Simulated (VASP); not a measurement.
Wanted: the native input for a VASP 6.6.1 run.

* Task: single point
* Functional: PBEsol
* Dispersion: D4
* Potentials or basis: VASP PAW PBE potentials, release 64 (S, Mo_sv)
* Cutoff: 520 eV
* k mesh: 12 × 12 × 1
* Occupations: gaussian, width 0.04 eV
* Spin: no spin polarisation
* Dipole correction: yes
* Further INCAR settings: ALGO = Normal; EDIFF = 1e-06; NBANDS = 20

The structure of MoS2 lies in POSCAR:

```
MoS2
1.0
    3.1251708047      0.0000000000      0.0000000000
   -1.5625854024      2.7064773081      0.0000000000
    0.0000000000      0.0000000000     27.6140224765
S Mo
2 1
Direct
    0.6666666667      0.3333333333      0.6015458961
    0.6666666667      0.3333333333      0.7179839918
    0.3333333333      0.6666666667      0.6618635212
```

The cell was built by a generator and needn't be a form met in nature.

These files were run (other wordings do the same):

INCAR

```
SYSTEM = MoS2
PREC     = Accurate       ! precision mode
ENCUT    = 520            ! plane-wave cutoff, eV
EDIFF    = 1E-6           ! SCF threshold, eV
ISMEAR   = 0              ! smearing method
SIGMA    = 0.04           ! smearing width, eV
LREAL    = .FALSE.        ! projectors in reciprocal space
LASPH    = .TRUE.         ! aspherical terms in the spheres
NELM     = 100            ! most SCF steps
ALGO     = Normal         ! electronic algorithm
ISIF     = 2              ! what is computed and relaxed
LWAVE    = .FALSE.        ! write WAVECAR
LCHARG   = .TRUE.         ! write CHGCAR
LDIPOL   = .TRUE.       
IDIPOL   = 3            
DIPOL    = 0.5 0.5 0.660
GGA      = PS             ! functional
IVDW     = 13             ! dispersion correction
LELF     = .TRUE.         ! ELF
LVHAR    = .TRUE.       
LVACPOTAV= .TRUE.       
NBANDS   = 20             ! bands
```

KPOINTS

```
regular mesh
0
G
  12 12 1
  0 0 0
```

Potentials or basis: VASP PAW PBE potentials, release 64 (S, Mo_sv).

Launch:

```console
$ cat potpaw_PBE.64/S/POTCAR potpaw_PBE.64/Mo_sv/POTCAR > POTCAR
$ mpirun -np 1 vasp_std > vasp.out
```

Results of the run:

```json
{"Largest force": "1.649 eV/Å", "Band gap on the k mesh": "1.72 eV, indirect (least direct gap 1.94 eV)", "Dispersion energy per atom": "-0.170 eV", "Ionisation potential of the upper face": "5.90 eV"}
```

Caveat: the PAW data sets were made with another functional, which shifts forces and pressure a little.

Run time: 110 s on 1 thread of Intel(R) Xeon(R) Platinum 8488C (Sapphire Rapids) (shared host), peak memory 0.35 GiB.
